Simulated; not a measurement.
Crystal: Si3N4.

```
Si N
1.0
     4.13078    0.00000    0.00000
     0.00000    4.13078    0.00000
     0.00000    0.00000    4.13078
Si N
3 4
Direct
  0.00000 0.00000 0.50000
  0.50000 0.00000 0.00000
  0.00000 0.50000 0.00000
  0.23952 0.23952 0.76048
  0.76048 0.76048 0.76048
  0.23952 0.76048 0.23952
  0.76048 0.23952 0.23952
```

The cell was built by a generator and needn't be a form met in nature.

```yaml
Program: an electronic-structure code
Task: single point
Functional: PBE
Potentials_or_basis: built-in PAW
Cutoff: "420 eV (not typed: the program's choice for these potentials)"
k_mesh: 7 × 7 × 7
Occupations: fermi-dirac, width 0.05 eV
Spin: no spin polarisation
```

On this cell: pressure 0.0 GPa; largest force under 0.003 eV/Å; band gap on the k mesh 2.75 eV, indirect (least direct gap 2.93 eV).

The same run follows on a disturbed copy (atoms moved at random, drawn with an rms of 0.05 Å):

```
Si N
1.0
     4.13078    0.00000    0.00000
     0.00000    4.13078    0.00000
     0.00000    0.00000    4.13078
Si N
3 4
Cartesian
  -0.0393 -0.0393 2.0597
  2.0774 0.0031 0.0324
  0.0536 2.0622 -0.0376
  0.9951 1.0163 3.1664
  3.1571 3.1640 3.1398
  0.9419 3.1535 0.9558
  3.1174 0.9878 0.9493
```

What changes?

The energy moves by +34.4 meV/atom; pressure 3.0 GPa; largest force 2.078 eV/Å; band gap on the k mesh 2.62 eV, indirect (least direct gap 2.86 eV).

Forces on the atoms (eV/Å):
```
Si   0.660  1.714 -0.240
Si  -0.693 -0.022 -1.107
Si  -1.809  0.035  0.594
N    0.441 -1.492 -1.378
N   -0.602 -0.796  0.390
N    0.908  0.097  0.650
N    1.096  0.463  1.091
```

Stress tensor (GPa, compression positive):
```
 2.68  0.61 -1.37
 0.61  2.70  2.89
-1.37  2.89  3.49
```

Caveats: odd divisions of the mesh miss points on the zone boundary, where band edges often lie, so the gap on the mesh can be too wide.

A k mesh can miss the band edges.

Time and hardware: of two timed runs behind this (PBE single point; inputs of 7 atoms), the shorter took 1.9 s of wall time and the longer 7.6 s, on 4 threads of Arm Neoverse V1. Launch command: `dft run input.yaml --threads 4 --pin off --max-ram 11264MiB --backend cpu --events-out ev --progress --plain --runs-dir out`. The hosts were shared with other jobs. The program was a development build.
